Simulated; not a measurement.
# 64-atom supercell of chalcopyrite ZnGeP2

What do PBEsol, HSE06 and r²SCAN give for the perfect crystal in this cell, and at what cost?

Method: density functional theory, PAW datasets, plane waves.

### 1 The system as built

64 atoms (16 Zn, 16 Ge, 32 P); a = 10.848 Å, b = 10.848 Å, c = 10.709 Å, α = 90.00°, β = 90.00°, γ = 90.00°.

Plan of the steps: (2) PBEsol single point at the single k point (¼, ¼, ¼), on 1 × NVIDIA GB300 Max-Q with 8 threads of Arm Neoverse-V2; (3) HSE06 single point at the single k point (¼, ¼, ¼), on 1 × NVIDIA GB300 Max-Q with 8 threads of Arm Neoverse-V2; (4) r²SCAN single point at the single k point (¼, ¼, ¼), on 1 × NVIDIA GB300 Max-Q with 8 threads of Arm Neoverse-V2.

### 2 PBEsol single point

The input, in.yaml:

```yaml
crystal:
  lattice:
    - [10.848265, -0.000089, -0.000031]
    - [-0.000089, 10.848265, -0.000031]
    - [-0.000030, -0.000030, 10.708528]
  atoms:
    - { symbol: Zn, position: [0.000000, 0.000000, 0.000000] }
    - { symbol: Zn, position: [0.000000, 0.500000, 0.000000] }
    - { symbol: Zn, position: [0.500000, 0.000000, 0.000000] }
    - { symbol: Zn, position: [0.500000, 0.500000, 0.000000] }
    - { symbol: Zn, position: [0.000000, 0.250000, 0.249999] }
    - { symbol: Zn, position: [0.000000, 0.750000, 0.249999] }
    - { symbol: Zn, position: [0.500000, 0.250000, 0.249999] }
    - { symbol: Zn, position: [0.500000, 0.750000, 0.249999] }
    - { symbol: Zn, position: [0.250000, 0.000000, 0.749999] }
    - { symbol: Zn, position: [0.250000, 0.500000, 0.749999] }
    - { symbol: Zn, position: [0.750000, 0.000000, 0.749999] }
    - { symbol: Zn, position: [0.750000, 0.500000, 0.749999] }
    - { symbol: Zn, position: [0.250000, 0.250000, 0.499999] }
    - { symbol: Zn, position: [0.250000, 0.750000, 0.499999] }
    - { symbol: Zn, position: [0.750000, 0.250000, 0.499999] }
    - { symbol: Zn, position: [0.750000, 0.750000, 0.499999] }
    - { symbol: Ge, position: [0.000000, 0.000000, 0.499999] }
    - { symbol: Ge, position: [0.000000, 0.500000, 0.499999] }
    - { symbol: Ge, position: [0.500000, 0.000000, 0.499999] }
    - { symbol: Ge, position: [0.500000, 0.500000, 0.499999] }
    - { symbol: Ge, position: [0.250000, 0.000000, 0.249999] }
    - { symbol: Ge, position: [0.250000, 0.500000, 0.249999] }
    - { symbol: Ge, position: [0.750000, 0.000000, 0.249999] }
    - { symbol: Ge, position: [0.750000, 0.500000, 0.249999] }
    - { symbol: Ge, position: [0.250001, 0.250000, 0.000000] }
    - { symbol: Ge, position: [0.250001, 0.750000, 0.000000] }
    - { symbol: Ge, position: [0.750001, 0.250000, 0.000000] }
    - { symbol: Ge, position: [0.750001, 0.750000, 0.000000] }
    - { symbol: Ge, position: [0.000000, 0.250001, 0.749999] }
    - { symbol: Ge, position: [0.000000, 0.750001, 0.749999] }
    - { symbol: Ge, position: [0.500000, 0.250001, 0.749999] }
    - { symbol: Ge, position: [0.500000, 0.750001, 0.749999] }
    - { symbol: P, position: [0.125826, 0.124999, 0.125001] }
    - { symbol: P, position: [0.125826, 0.624999, 0.125001] }
    - { symbol: P, position: [0.625826, 0.124999, 0.125001] }
    - { symbol: P, position: [0.625826, 0.624999, 0.125001] }
    - { symbol: P, position: [0.124174, 0.125000, 0.625001] }
    - { symbol: P, position: [0.124174, 0.625000, 0.625001] }
    - { symbol: P, position: [0.624174, 0.125000, 0.625001] }
    - { symbol: P, position: [0.624174, 0.625000, 0.625001] }
    - { symbol: P, position: [0.374174, 0.375000, 0.125001] }
    - { symbol: P, position: [0.374174, 0.875000, 0.125001] }
    - { symbol: P, position: [0.874174, 0.375000, 0.125001] }
    - { symbol: P, position: [0.874174, 0.875000, 0.125001] }
    - { symbol: P, position: [0.375000, 0.124174, 0.375001] }
    - { symbol: P, position: [0.375000, 0.624174, 0.375001] }
    - { symbol: P, position: [0.875000, 0.124174, 0.375001] }
    - { symbol: P, position: [0.875000, 0.624174, 0.375001] }
    - { symbol: P, position: [0.124999, 0.375825, 0.375001] }
    - { symbol: P, position: [0.124999, 0.875825, 0.375001] }
    - { symbol: P, position: [0.624999, 0.375825, 0.375001] }
    - { symbol: P, position: [0.624999, 0.875825, 0.375001] }
    - { symbol: P, position: [0.125000, 0.374174, 0.875001] }
    - { symbol: P, position: [0.125000, 0.874174, 0.875001] }
    - { symbol: P, position: [0.625000, 0.374174, 0.875001] }
    - { symbol: P, position: [0.625000, 0.874174, 0.875001] }
    - { symbol: P, position: [0.375825, 0.374999, 0.625001] }
    - { symbol: P, position: [0.375825, 0.874999, 0.625001] }
    - { symbol: P, position: [0.875825, 0.374999, 0.625001] }
    - { symbol: P, position: [0.875825, 0.874999, 0.625001] }
    - { symbol: P, position: [0.374999, 0.125826, 0.875001] }
    - { symbol: P, position: [0.374999, 0.625826, 0.875001] }
    - { symbol: P, position: [0.874999, 0.125826, 0.875001] }
    - { symbol: P, position: [0.874999, 0.625826, 0.875001] }
  symmetry: { detect: false }
kpoints:
  mp_grid: { grid: [1, 1, 1], shift: [0.25, 0.25, 0.25] }
hamiltonian:
  xc: pbesol
scf:
  occupations: { method: fermi_dirac, width: 0.01 }
output:
  forces: true
  eigenvalues: true
  stress: true
  populations: true
  eigenstates: { kpoints: [[0.25, 0.25, 0.25]], e_range: [-6.0, 6.0], localisation: true }
```

Command:

```bash
> dft run in.yaml --threads 8 --pin off --max-ram 118750MiB --runs-dir r --events-out ev --progress --plain --backend cuda --devices 0,
```

Only the run's report was kept, not its log:

| item | value |
| --- | --- |
| plane waves | 24611 |
| k points | 1 |
| bands | 352 |
| electrons | 576 |
| SCF iterations | 9 |
| free energy (eV) | -144245.1989 |
| E at zero smearing (eV) | -144245.1989 |
| Fermi energy (eV) | 7.991 |
| largest force (eV/Å) | 0.089 on atom 17 |
| pressure (GPa) | 0.00 |

It took 8.7 s on 1 × NVIDIA GB300 Max-Q with 8 threads of Arm Neoverse-V2, shared host; peak host memory 2.8 GiB.

Top filled level 7.220 eV, lowest empty level 8.763 eV: 1.54 eV apart at the single k point (¼, ¼, ¼).

Frontier states and how far they spread:

| level (eV) | spin | filling | atoms sharing it | main element | its share | largest atom |
| --- | --- | --- | --- | --- | --- | --- |
| -0.39 | both | 2.00 | 54.1 | P | 0.70 | – |
| -0.06 | both | 2.00 | 54.7 | P | 0.71 | – |
| 0.00 | both | 2.00 | 52.1 | P | 0.71 | – |
| 1.54 | both | 0.00 | 62.6 | P | 0.55 | – |
| 1.59 | both | 0.00 | 61.5 | P | 0.56 | – |
| 1.67 | both | 0.00 | 61.7 | P | 0.54 | – |
| 1.76 | both | 0.00 | 63.7 | P | 0.49 | – |
| 1.95 | both | 0.00 | 59.1 | P | 0.57 | – |

### 3 HSE06 single point

Edit in.yaml of step 2 so:

```diff
@@ -74,3 +74,3 @@
 hamiltonian:
-  xc: pbesol
+  xc: hse06
 scf:
@@ -80,3 +80,2 @@
   eigenvalues: true
-  stress: true
   populations: true
```

Command:

```bash
> dft run in.yaml --threads 8 --pin off --max-ram 118750MiB --runs-dir r --events-out ev --progress --plain --backend cuda --devices 0,
```

The log of this run was not kept. Its report gave:

| item | value |
| --- | --- |
| plane waves | 24611 |
| k points | 1 |
| bands | 352 |
| electrons | 576 |
| SCF iterations | 19 |
| outer exchange loops | 2 |
| free energy (eV) | -146050.4263 |
| E at zero smearing (eV) | -146050.4263 |
| Fermi energy (eV) | 8.046 |
| largest force (eV/Å) | 0.367 on atom 37 |

Wall time 44 s (1 × NVIDIA GB300 Max-Q with 8 threads of Arm Neoverse-V2, shared host); peak host memory 4.2 GiB.

Spacing of the frontier levels at the single k point (¼, ¼, ¼): 2.44 eV (6.826 to 9.266 eV).

Frontier states and how far they spread:

| level (eV) | spin | filling | atoms sharing it | main element | its share | largest atom |
| --- | --- | --- | --- | --- | --- | --- |
| -0.06 | both | 2.00 | 54.0 | P | 0.71 | – |
| 0.00 | both | 2.00 | 51.4 | P | 0.72 | – |
| 2.44 | both | 0.00 | 61.4 | P | 0.55 | – |
| 2.50 | both | 0.00 | 62.3 | P | 0.55 | – |
| 2.52 | both | 0.00 | 61.6 | P | 0.53 | – |
| 2.62 | both | 0.00 | 63.5 | P | 0.48 | – |
| 2.82 | both | 0.00 | 59.1 | P | 0.55 | – |
| 2.82 | both | 0.00 | 59.1 | P | 0.55 | – |

### 4 r²SCAN on the same atoms

Edit in.yaml of step 3 so:

```diff
@@ -74,3 +74,3 @@
 hamiltonian:
-  xc: hse06
+  xc: r2scan
 scf:
```

Command:

```bash
> dft run in.yaml --threads 8 --pin off --max-ram 118750MiB --runs-dir r --events-out ev --progress --plain --backend cuda --devices 0,
```

From the report of the run (the log itself wasn't saved):

| item | value |
| --- | --- |
| plane waves | 32007 |
| k points | 1 |
| bands | 352 |
| electrons | 576 |
| SCF iterations | 10 |
| free energy (eV) | -146368.9160 |
| E at zero smearing (eV) | -146368.9160 |
| Fermi energy (eV) | 8.100 |
| largest force (eV/Å) | 0.186 on atom 38 |

Run time: 12 s. Hardware: 1 × NVIDIA GB300 Max-Q with 8 threads of Arm Neoverse-V2, shared host; peak host memory 4.2 GiB.

At the single k point (¼, ¼, ¼) the filled levels end at 7.133 eV and the empty ones begin at 9.069 eV, a spacing of 1.94 eV.

Frontier states and how far they spread:

| level (eV) | spin | filling | atoms sharing it | main element | its share | largest atom |
| --- | --- | --- | --- | --- | --- | --- |
| -0.06 | both | 2.00 | 54.7 | P | 0.70 | – |
| 0.00 | both | 2.00 | 52.0 | P | 0.71 | – |
| 1.94 | both | 0.00 | 61.3 | P | 0.56 | – |
| 1.95 | both | 0.00 | 62.2 | P | 0.55 | – |
| 2.01 | both | 0.00 | 61.3 | P | 0.55 | – |
| 2.13 | both | 0.00 | 63.7 | P | 0.49 | – |
| 2.28 | both | 0.00 | 58.9 | P | 0.56 | – |
| 2.28 | both | 0.00 | 58.9 | P | 0.56 | – |

### 5 What came out

| level | time | top filled to lowest empty (eV) | energy (eV/atom) | pressure (GPa) |
| --- | --- | --- | --- | --- |
| PBEsol | 8.7 s (GPU) | 1.54 | -2253.8312 | 0.00 |
| HSE06 | 44 s (GPU) | 2.44 | -2282.0379 | - |
| r²SCAN | 12 s (GPU) | 1.94 | -2287.0143 | - |

**Reading.** At the same k points, PBEsol gives a spacing 0.90 eV smaller and r²SCAN gives a spacing 0.50 eV smaller than the 2.44 eV of HSE06. The HSE06 single point took about 5 times as long as the PBEsol one on the same kind of device. No spin–orbit coupling is included; with elements this heavy it would shift the edges. With one k point the spacing samples only the states that fold onto it, so it can exceed the gap over the zone.
